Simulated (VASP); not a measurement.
Sn5S8, 13 atoms in the cell. The cell holds a slab with vacuum, 13 atoms: a = 7.400 Å, b = 7.400 Å, c = 13.900 Å, α = 90.00°, β = 90.00°, γ = 120.00°. The cell was built by a generator and needn't be a form met in nature.

* Program: VASP 6.6.1
* Task: single point
* Functional: PBE
* Potentials or basis: VASP PAW PBE potentials, release 64 (Sn_d, S)
* Cutoff: 520 eV
* k mesh: 2 × 2 × 1
* Occupations: fermi-dirac, width 0.05 eV
* Spin: no spin polarisation
* Dipole correction: no
* Further INCAR settings: ALGO = Fast; EDIFF = 1e-06; NBANDS = 71

Potentials or basis: VASP PAW PBE potentials, release 64 (Sn_d, S).

Launch:

```bash
$ cat potpaw_PBE.64/Sn_d/POTCAR potpaw_PBE.64/S/POTCAR > POTCAR
$ mpirun -np 1 vasp_std > vasp.out
```

Hardware: 1 thread of Intel(R) Xeon(R) Platinum 8488C (Sapphire Rapids) (shared host).

Q: How long does it take, and how much memory?

A: Wall time 5.7 min on 1 thread of Intel(R) Xeon(R) Platinum 8488C (Sapphire Rapids), on a shared host, peak memory 0.76 GiB. Counts: scf iterations 22, k points 4.
